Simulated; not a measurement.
# Ti12NO23, a cell with a point defect

```
Ti O N
1.0
     4.55120    4.55120    0.00000
    -4.55120    4.55120    0.00000
     0.00000    0.00000    8.80657
Ti O N
12 23 1
Cartesian
  -4.5380 4.5380 8.7849
  0.0000 0.0000 2.9355
  -4.5380 4.5380 5.8927
  0.0000 4.5512 0.0000
  0.0000 4.5512 2.9355
  0.0000 4.5512 5.8710
  2.2756 2.2756 1.4678
  2.2756 2.2756 4.4033
  2.2756 2.2756 7.3388
  -2.2756 2.2756 1.4678
  -2.2756 2.2756 4.4033
  -2.2958 2.2958 7.3388
  1.3836 1.3836 0.0000
  1.3836 1.3836 2.9355
  1.3836 1.3836 5.8710
  1.3836 5.9348 0.0000
  1.3836 5.9348 2.9355
  1.3836 5.9348 5.8710
  3.1676 3.1676 0.0000
  3.1676 3.1676 2.9355
  3.1676 3.1676 5.8710
  -1.3836 3.1676 0.0000
  -1.3836 3.1676 2.9355
  -1.3836 3.1676 5.8710
  -0.8920 5.4432 1.4678
  -0.8920 5.4432 4.4033
  -0.8920 5.4432 7.3388
  -0.8920 0.8920 1.4678
  -0.8920 0.8920 4.4033
  -0.8920 0.8920 7.3388
  0.8920 3.6592 1.4678
  0.8920 3.6592 4.4033
  0.8920 3.6592 7.3388
  -3.6592 3.6592 1.4678
  -3.6592 3.6592 4.4033
  -3.6592 3.6592 7.3388
```

The numbers come from plane-wave PAW DFT: r2SCAN, collinear spin, 500 eV, 3×3×2 (shifted by 0.5, 0.5, 0 steps) k points, fermi-dirac occupations (width 0.1 eV). Nothing was relaxed.

Magnetic state (reached from a saved solution, and it need not be the lowest): N36 up.

Stress: The pressure is 8.2 GPa (compression positive), so with the atoms held at these fractions the cell would first expand; the forces are large, so a full relaxation may end otherwise. The principal stresses 6.9, 8.6, 9.1 GPa differ, so its shape would change too.
Electronic structure: The gap on the k mesh is 0.71 eV; the mesh may miss the band edges, so the true gap of this level can be smaller.
Charges: Bader charges in e: Ti +2.34 to +2.38, N -1.12, O -1.19. In the mean Ti gives up most and O takes most.
Formation energy: -3.16 eV an atom against the elements' usual phases (free molecules for gases, crystals otherwise, with no correction for O₂ or N₂), so it is bound against them; other compounds may still compete. Relaxing would lower it.
Forces: The largest is on Ti1 (and as large on other atoms): 1.76 eV/Å, components (-0.93, 0.93, 1.17). It makes 172° with the line to a nearest neighbour, N36 at 1.91 Å, pointing away from it.

Origin: a cell with a point defect, so it need not be a known compound. Caveats: an odd or shifted mesh can miss the band edges, so this level's true gap may be smaller; atoms or cell far from equilibrium.

The run behind this (36 atoms in its input) took 1.9 min of wall time on 4 threads (processor not recorded). The program was a development build.
